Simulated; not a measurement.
Method: DFT PBE, scalar-relativistic, plane waves, PAW. Settings: cutoff 420 eV, Γ-centred meshes spaced at most about 0.3 Å⁻¹, and about 0.25 Å⁻¹ or finer for metals (2π included), Gaussian smearing. No spin polarisation in the final relaxations.

All energies are static (0 K, no zero-point motion). All come from trial cells, and lower structures may exist.

Question: These unrelaxed guesses for BiSbS are each relaxed within their symmetry. Order them by the energy at which they end, lowest first.
A.

```
CELL_PARAMETERS angstrom
0.00000 4.94867 4.98001
2.97850 0.00000 4.98001
2.97850 4.94867 0.00000
ATOMIC_POSITIONS crystal
Sb 0.67006 0.67006 0.32994
Sb 0.32994 0.32994 0.67006
Bi 0.25000 0.25000 0.25000
Bi 0.75000 0.75000 0.75000
S 0.83264 0.16736 0.83264
S 0.16736 0.83264 0.16736
```

B.

```
CELL_PARAMETERS angstrom
4.41617 0.00000 0.00000
0.00000 4.41617 0.00000
0.00000 0.00000 7.37958
ATOMIC_POSITIONS crystal
Sb 0.00000 0.50000 0.17800
Sb 0.50000 0.00000 0.82200
Bi 0.00000 0.00000 0.00000
Bi 0.50000 0.50000 0.00000
S 0.00000 0.50000 0.63500
S 0.50000 0.00000 0.36500
```

C.

```
CELL_PARAMETERS angstrom
4.34718 0.00000 0.00000
-2.17359 3.76477 0.00000
0.00000 0.00000 4.77476
ATOMIC_POSITIONS crystal
Sb 0.33333 0.66667 0.00000
Bi 0.66667 0.33333 0.50000
S 0.00000 0.00000 0.00000
```

D.

```
CELL_PARAMETERS angstrom
4.92157 0.00000 0.00000
-2.46078 4.26220 0.00000
0.00000 0.00000 7.56634
ATOMIC_POSITIONS crystal
Sb 0.33333 0.66667 0.25192
Sb 0.66667 0.33333 0.74808
Bi 0.33333 0.66667 0.74897
Bi 0.66667 0.33333 0.25103
S 0.00000 0.00000 0.50000
S 0.00000 0.00000 0.00000
```

Answer: A (ends in Fmmm, 0 meV/atom), B (ends in P4/nmm, 67 meV/atom), D (ends in P-3m1, 101 meV/atom), C (ends in P-6m2, 140 meV/atom). Even the lowest end lies +0.09 eV/atom against the elements.

These runs have no spin–orbit coupling, which can matter for Bi and Sb. Cells relaxed within their symmetry can be saddle points. Some structure types and database cells were kept out of the candidates from the start, so a known form may be missing.

Time and hardware: 4 of the runs behind this (PBE cell relaxation; inputs of 3 to 6 atoms) needed 5 to 33 min of wall time each, on one thread of Intel Xeon at 2.5 GHz (Skylake/Cascade Lake). Launch command: `dft run input.yaml --threads 1 --pin off --max-ram 2560MiB --backend cpu --events-out ev --progress --plain --runs-dir out`. The hosts were shared with other jobs. The program was a development build.
